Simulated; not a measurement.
# LaP: the cell at several levels of theory

An exercise on one series of results from a longer session: the logs are not shown, and one member is left open.

Program: an electronic-structure code. PAW datasets, plane waves, zero pressure. (Calculated; spin-unpolarised; the phase may be known or hypothetical.)

## The cell

It is cubic, F-43m (No. 216); conventional cell a = 7.025 Å, 43.34 Å³ an atom. Near La stand 4 P at 3.04 Å; near P stand 4 La at 3.04 Å.

As a file:

```cif
data_structure
_symmetry_space_group_name_H-M 'F-43m'
_symmetry_Int_Tables_number 216
_cell_length_a 7.0250
_cell_length_b 7.0250
_cell_length_c 7.0250
_cell_angle_alpha 90.000
_cell_angle_beta 90.000
_cell_angle_gamma 90.000
_cell_volume 346.68
loop_
_atom_site_label
_atom_site_type_symbol
_atom_site_symmetry_multiplicity
_atom_site_Wyckoff_symbol
_atom_site_fract_x
_atom_site_fract_y
_atom_site_fract_z
_atom_site_occupancy
La1 La 4 a 0.00000 0.00000 0.00000 1
P1 P 4 d 0.25000 0.25000 0.75000 1
```

Set-up of the first run:

input.yaml

```yaml
crystal:
  lattice:
    - [0.0, 3.5124835677, 3.5124835677]
    - [3.5124835677, 0.0, 3.5124835677]
    - [3.5124835677, 3.5124835677, 0.0]
  atoms:
    - { symbol: La, position: [0.0, 0.0, 0.0] }
    - { symbol: P, position: [0.25, 0.25, 0.25] }
kpoints:
  mp_grid: { grid: [6, 6, 6] }
hamiltonian:
  xc: pbe
scf:
  occupations: { method: fermi_dirac, width: 0.02 }
relax:
  f_tol: 0.005
  cell: {}
output:
  write_density: true
  write_potential: true
  elf: true
  volumetric_format: npy
```

The run is started by

```console
$ dft run input.yaml --threads 2 --pin off --max-ram 2211MiB --backend cpu --events-out ev --progress --plain --runs-dir out
```

Among the steps run: Relaxing with PBE; r2SCAN: cell and atoms; PBEsol: cell and atoms; LDA: cell and atoms; Relaxation with HSE06.

One of the session's tables, all rows but one given; the rest of the session is left out.

It belongs to the step «The cells side by side». 

```
 level  a (Å)  volume (Å³/atom)
   PBE      ?                 ?
r2SCAN  6.633            36.476
PBEsol  6.547            35.072
   LDA  6.498            34.298
 HSE06  6.619            36.247
```

Q: Estimate the row for PBE from the others.

**Answer.** a (Å): 6.625; volume (Å³/atom): 36.349. In the column «a (Å)» it lies between HSE06 (6.619) and r2SCAN (6.633).

The volume runs from LDA (least) to r2SCAN (most), a spread of 6.4 %, or 2.1 % in length if all axes shared it alike. LDA's volume lies 5.6 % below PBE's. The meshes differ: PBE 6×6×6, r2SCAN 6×6×6, PBEsol 6×6×6, LDA 6×6×6, HSE06 4×4×4.

Wall time of the runs with 2 atoms in the input: LDA relaxation, 3.6 s; PBEsol relaxation, 3.8 s; PBE relaxation, 5.4 s; r2SCAN relaxation, 8 s; HSE06 relaxation, 41 s. They ran on 2 threads of Arm Neoverse V2. Each time covers all that its run computed. The hosts were shared with other jobs. The program was a development build.
